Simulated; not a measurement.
**Two self-consistent states of MoS2**

Aim: solve MoS2 (a borrowed structure type, volume estimated) from each of its saved states, at one geometry and mesh, and see which is lowest and how they differ.

Method: DFT, HSE06, plane waves, PAW.

**1. Geometry**

The structure is tetragonal, space group P4/nmm (No. 129). The conventional cell has a = 3.761 Å, b = 3.761 Å, c = 7.595 Å, α = 90.00°, β = 90.00°, γ = 90.00°. Around Mo (site symmetry 4mm) lie 9 S at 2.76 to 2.79 Å. S (site symmetry 4mm) is surrounded by 5 Mo at 2.76 to 2.79 Å. S (site symmetry -4m2) has 4 S at 2.66 Å and 4 Mo at 2.77 Å as nearest neighbours.

Its coordinates follow in the input file.

The states: A, Mo1 up, Mo2 down (collinear spin); B, Mo1 down, Mo2 down (collinear spin).

**2. State A: the run**

input.yaml reads:

```yaml
crystal:
  lattice:
    - [3.76101188, 0.0, 0.0]
    - [0.0, 3.76101188, 0.0]
    - [0.0, 0.0, 7.59451599]
  atoms:
    - { symbol: Mo, position: [0.0, 0.0, 0.018], spin: 2.31 }
    - { symbol: Mo, position: [0.5, 0.5, 0.482], spin: -2.31 }
    - { symbol: S, position: [0.0, 0.0, 0.385] }
    - { symbol: S, position: [0.5, 0.5, 0.115] }
    - { symbol: S, position: [0.5, 0.0, 0.75] }
    - { symbol: S, position: [0.0, 0.5, 0.75] }
kpoints:
  mp_grid: { grid: [5, 5, 3], shift: [0, 0, 0] }
magnetization:
  spin_polarized: true
scf:
  occupations: { method: cold, width: 0.0411 }
hamiltonian:
  pseudopotentials: { kind: paw }
  xc: hse06
basis:
  ecutwfc: 420
  fft_grid_basis: typed
output:
  forces: true
  stress: true
  eigenvalues: true
  bader: true
  populations: true
  elf: true
  write_potential: true
  volumetric_format: npy
  dos:
    e_range: [-12, 8]
    de: 0.05
    projected: { site_lists: { Mo: [Mo], S: [S] } }
```

The program printed (excerpt; [...] marks lines left out):

```text
Warning: output.stress: scf.convergence.dr2_threshold = 1e-7 eV (the SCF's general default) is looser than the 6e-10 eV advised for a printed stress (1e-10 eV for each atom of the cell: 6). What an SCF threshold leaves in a stress goes as its square root, and in the free energy as the [...]
Warning: output.stress: scf.exx.energy_threshold = 1e-6 eV is looser than the 6e-8 eV advised for a stress under a hybrid functional (1e-8 eV for each atom of the cell: 6). Every SCF of the exchange loop can meet its threshold on dr2 while the loop round them stops early: no threshold on [...]
Warning: RAYON_NUM_THREADS=2 ignored (pool sized by the plan → 2); use --threads N
[...]
Pseudopotentials: kind: paw
Pseudopotential: Mo, paw, valence charge 14, recommended cutoff 420 eV (normal), Mo.paw
Pseudopotential: S, paw, valence charge 6, recommended cutoff 420 eV (normal), S.paw
Functional definition: HSE06
[...]
Crystal: 6 atoms, lattice volume = 107.426 Å³
Basis set: ecut = 420 eV, 2073 PW (Γ), exchange–correlation on 54×54×108 points (8 copies of the dense FFT grid, shifted against one another)
Bands: 35, of which v1, the nominal top of the filled ones, is band 26 counted from 1 (25 counted from 0)
Symmetry: 8 space group operations
Space group: P4mm (ITA 99), of the structure as read, at distance tolerance 4.8e-5 Å
Magnetic group: BNS 129.413 (UNI 1073), of the structure as read, at distance tolerance 4.8e-5 Å
k-points: 12 of 75 (time reversal used)
[...]
Starting moments: Σ|m| = 4.62 μB on 2 of 6 sites
Starting magnetic order: antiferromagnet; an inversion exchanges its spin sublattices: spin-degenerate at every k-point
[...]
Absolute magnetization: 6.0098 μB (∫|ρ↑−ρ↓|, with the PAW one-centre terms)
Spin contamination: 2.8590 ħ² per cell (⟨S²⟩ above its minimum at these occupations)
Per-site moments (μB) at R_I (Å): [(2.3088980390835885, 1.1383269907930569), (-2.3088732166633976, 1.1383269907930569), (0.04741239952923664, 1.1383269907930569), (-0.04741199868520669, 1.1383269907930569), (5.40283924371403e-6, 1.097017764344356), (5.402839243929333e-6, 1.097017764344356)]
Free energy (F): -13523.962314 eV
Frozen-core exchange: fock
[...]
E sigma→0 (E₀):  -13523.962141 eV
Entropy (-TS):   -0.000517 eV (-0.086 meV/atom)
Fermi energy:    11.155732 eV
[...]
--- Forces (eV/Å), atoms counted from 1 ---
  atom   1  Mo     0.00000000     0.00000000     0.36078239
  atom   2  Mo    -0.00000000     0.00000000    -0.36062527
  atom   3  S     -0.00000000     0.00000000    -0.64278393
  atom   4  S      0.00000000    -0.00000000     0.64273778
  atom   5  S      0.00000000     0.00000000    -0.00005021
  atom   6  S     -0.00000000     0.00000000    -0.00005021
[...]
--- Stress (GPa, compression-positive) ---
      -10.461945      -0.000000      -0.000000
       -0.000000     -10.461945      -0.000000
       -0.000000      -0.000000     -13.313534
  P = ⅓ Tr σ = -11.4125 GPa (-114.125 kbar)
--- Band table (eV; the first three rows and the last of 24) ---
[...]
--- Löwdin populations: 6 sites ---
  site symbol       q [e]    m [muB]
     0     Mo     13.3347     2.7962
     1     Mo     13.3347    -2.7962
     2      S      6.3516     0.0820
     3      S      6.3516    -0.0820
     4      S      6.1268     0.0000
     5      S      6.1268     0.0000
  spilling = 0.007190 (of n_electrons = 52.000000)
--- Bader charges: 6 sites ---
  site symbol  charge [e]  shift [e]    m [muB]
     0     Mo      1.3414     0.0002     2.6184
     1     Mo      1.3413     0.0002    -2.6184
     2      S     -0.8577     0.0002    -0.0095
     3      S     -0.8577     0.0002     0.0095
     4      S     -0.4837     0.0001     0.0000
     5      S     -0.4836     0.0001     0.0000
  estimated error of the sums over rays = 4.8e-4 e
```

Run time: 2.5 min. Hardware: 2 threads of an Arm CPU, shared host; peak memory 1.7 GiB.

**3. What state A looks like**

States per cell by energy window, from dos.tsv and pdos.tsv (tetrahedra; eV from the Fermi level):

```csv
from,to,total,up,down,Mo d,S p
-8.0,-7.0,2.05,1.02,1.02,0.24,1.63
-7.0,-6.0,2.14,1.07,1.07,0.32,1.60
-6.0,-5.0,4.46,2.23,2.23,0.95,3.25
-5.0,-4.0,4.44,2.21,2.21,1.33,2.93
-4.0,-3.0,4.92,2.46,2.46,1.35,3.36
-3.0,-2.0,2.56,1.28,1.28,0.73,1.72
-2.0,-1.0,2.65,1.33,1.33,1.51,0.99
-1.0,0.0,4.34,2.17,2.17,2.61,1.37
0.0,1.0,2.02,1.01,1.01,1.09,0.78
1.0,2.0,3.83,1.91,1.91,2.01,1.57
2.0,3.0,5.12,2.56,2.56,3.35,1.34
```

Gathered by element (positive charge: electrons given up):

```csv
element,atoms,Bader charge (e),Bader volume (Å³),Löwdin charge (e),"Bader moment, size (μB)"
Mo,2,+1.34,15.1,+0.66,2.62
S,4,-0.86 to -0.48,17.3 to 21.3,-0.35 to -0.13,0.00 to 0.01
```

Löwdin charges rest on a small set of atomic orbitals that misses 0.7 % of the electrons, so they need not add up to the cell's charge and can differ from Bader's even in sign.

The main site moments: Mo1 up, Mo2 down.

**4. Run from state B**

Edit input.yaml of step 2 so:

```diff
@@ -6,6 +6,6 @@
   atoms:
-    - { symbol: Mo, position: [0.0, 0.0, 0.018], spin: 2.31 }
-    - { symbol: Mo, position: [0.5, 0.5, 0.482], spin: -2.31 }
-    - { symbol: S, position: [0.0, 0.0, 0.385] }
-    - { symbol: S, position: [0.5, 0.5, 0.115] }
+    - { symbol: Mo, position: [0.0, 0.0, 0.018], spin: -2.55 }
+    - { symbol: Mo, position: [0.5, 0.5, 0.482], spin: -2.55 }
+    - { symbol: S, position: [0.0, 0.0, 0.385], spin: 0.19 }
+    - { symbol: S, position: [0.5, 0.5, 0.115], spin: 0.19 }
     - { symbol: S, position: [0.5, 0.0, 0.75] }
```

The program printed (excerpt; [...] marks lines left out):

```text
Warning: output.stress: scf.convergence.dr2_threshold = 1e-7 eV (the SCF's general default) is looser than the 6e-10 eV advised for a printed stress (1e-10 eV for each atom of the cell: 6). What an SCF threshold leaves in a stress goes as its square root, and in the free energy as the [...]
Warning: output.stress: scf.exx.energy_threshold = 1e-6 eV is looser than the 6e-8 eV advised for a stress under a hybrid functional (1e-8 eV for each atom of the cell: 6). Every SCF of the exchange loop can meet its threshold on dr2 while the loop round them stops early: no threshold on [...]
Warning: RAYON_NUM_THREADS=2 ignored (pool sized by the plan → 2); use --threads N
[...]
[... 4 set-up lines as earlier in the session ...]
[...]
Crystal: 6 atoms, lattice volume = 107.426 Å³
Basis set: ecut = 420 eV, 2073 PW (Γ), exchange–correlation on 54×54×108 points (8 copies of the dense FFT grid, shifted against one another)
[...]
  atom   1  Mo     0.00000000     0.00000000     0.26350786
  atom   2  Mo    -0.00000000     0.00000000    -0.26350786
  atom   3  S      0.00000000     0.00000000    -0.68301775
  atom   4  S     -0.00000000     0.00000000     0.68301775
  atom   5  S     -0.00000000     0.00000000     0.00000000
  atom   6  S      0.00000000     0.00000000    -0.00000000
[...]
--- Stress (GPa, compression-positive) ---
       -8.457614      -0.000000       0.000000
       -0.000000      -8.457614      -0.000000
        0.000000      -0.000000     -11.474338
  P = ⅓ Tr σ = -9.4632 GPa (-94.632 kbar)
--- Band table (eV; the first three rows and the last of 24) ---
[...]
--- Löwdin populations: 6 sites ---
  site symbol       q [e]    m [muB]
     0     Mo     13.3172    -3.1295
     1     Mo     13.3172    -3.1295
     2      S      6.3771     0.2585
     3      S      6.3771     0.2585
     4      S      6.1200     0.0625
     5      S      6.1200     0.0625
  spilling = 0.007141 (of n_electrons = 52.000000)
--- Bader charges: 6 sites ---
  site symbol  charge [e]  shift [e]    m [muB]
     0     Mo      1.3207     0.0002    -2.9197
     1     Mo      1.3208     0.0002    -2.9197
     2      S     -0.8582     0.0002     0.0706
     3      S     -0.8582     0.0002     0.0707
     4      S     -0.4625     0.0001    -0.0175
     5      S     -0.4625     0.0001    -0.0175
  estimated error of the sums over rays = 5.6e-4 e
```

It took 1.9 min on 2 threads of an Arm CPU, shared host; peak memory 1.8 GiB.

**5. State B: levels and charges**

Counts of states in windows (eV from the Fermi level; tetrahedra), total and projected:

```csv
from,to,total,up,down,Mo d,S p
-8.0,-7.0,2.53,1.17,1.36,0.31,1.96
-7.0,-6.0,3.27,1.42,1.85,0.56,2.47
-6.0,-5.0,4.31,1.96,2.35,1.14,2.99
-5.0,-4.0,4.83,2.17,2.66,1.38,3.24
-4.0,-3.0,4.01,2.45,1.56,1.05,2.78
-3.0,-2.0,2.52,0.97,1.55,1.06,1.32
-2.0,-1.0,3.64,0.52,3.12,2.31,1.03
-1.0,0.0,2.47,0.50,1.96,1.29,0.99
0.0,1.0,2.70,0.64,2.06,1.14,1.40
1.0,2.0,5.09,2.70,2.39,3.04,1.67
```

The bands computed are complete only to about 3.1 eV above the Fermi level.

By element, from the tables in the log (a charge is positive for electrons lost):

```csv
element,atoms,Bader charge (e),Bader volume (Å³),Löwdin charge (e),"Bader moment, size (μB)"
Mo,2,+1.32,15.1,+0.68,2.92
S,4,-0.86 to -0.46,17.2 to 21.4,-0.38 to -0.12,0.02 to 0.07
```

Löwdin charges rest on a small set of atomic orbitals that misses 0.7 % of the electrons, so they need not add up to the cell's charge and can differ from Bader's even in sign.

The main site moments: Mo1 down, Mo2 down.

**6. The states side by side**

```csv
state,free energy (meV/atom),largest site moment (μB),size of the net moment (μB/cell),gap (eV),pressure (GPa),largest force (eV/Å),SCF cycles
A,55.3,2.62,0.00,metal,-11.4,0.64,67
B,0.0,2.92,5.73,metal,-9.5,0.68,60
```

**Reading.** State B wins by 55.3 meV per atom over A. At the same volume their pressures differ by 1.9 GPa. Every run converged, so convergence alone does not show that a state is the lowest.

Caveats: the k mesh is coarse if the cell is a metal; the exchange threshold is loose for a stress; the SCF threshold is loose for a stress.
